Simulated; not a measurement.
**Y started on a Pb site and a Te vacancy, 9.66 Å apart on the ideal sites in rocksalt PbTe, 63 atoms, charge +1**

All numbers come from an electronic-structure code (PAW, plane waves, no spin–orbit coupling) at the single k point (¼, ¼, ¼) without its symmetry partners. The atoms were relaxed with PBEsol in a fixed cell; other functionals are single points on those atoms unless said otherwise. The valence top and gap of the host come from its small cell on a dense mesh, with the band extrema sought between the mesh points, lined up by the mean potential, PBEsol gap 0.64 eV, r²SCAN gap 0.99 eV. The charge correction uses an assumed dielectric constant of 400.

Cell: a = 12.880 Å, b = 12.880 Å, c = 12.880 Å, α = 90.00°, β = 90.00°, γ = 90.00°.

Nearest atoms after relaxation, from the placed atom (for vacancies from the middle of the vacant sites): Te at 3.10 Å, Te at 3.10 Å, Te at 3.10 Å, Te at 3.10 Å, Te at 3.10 Å, Te at 3.11 Å.

Chemical potentials μ are those of reference phases of the elements at zero temperature by the same functional (the usual solids, diamond for C, grey Sn, and the molecules H2, N2, O2, F2, Cl2, Br2 and S8).

```csv
functional,E(defect) − E(host) − Σ nμ + q·E_VBM (eV),monopole (eV),alignment (eV),formation energy at E_F = VBM (eV),moment (μB),"wall time, shared host"
PBEsol,-0.91,0.00,-0.18,-1.09,0 (no spin),23 s on NVIDIA H100 (relaxation)
r²SCAN,-1.18,0.00,-0.17,-1.35,0 (no spin),12 s on NVIDIA H100
```

(1) How does the monopole term follow by hand for this cubic cell?

r²SCAN one-electron levels near the gap (the ten most localised at most), from the host's valence top, not corrected for the charge's images:

| level (eV) | spin | filling | atoms sharing it | element of the atom with most weight |
| --- | --- | --- | --- | --- |
| -0.30 | both | 2.00 | 41.0 | spread |
| 0.17 | both | 2.00 | 11.3 | Pb |

All elements are taken at their own reference at once; growth conditions shift these energies, within the limits that competing phases set.

One k point and a cell of this size can leave errors of several tenths of an eV in such numbers.

## Answers

(1) q²·α·e²/(4πε₀)/(2εL) with the Madelung constant α = 2.837 and e²/4πε₀ = 14.40 eV·Å: 1 × 2.837 × 14.40 / (2 × 400 × 12.880) = 0.00 eV.
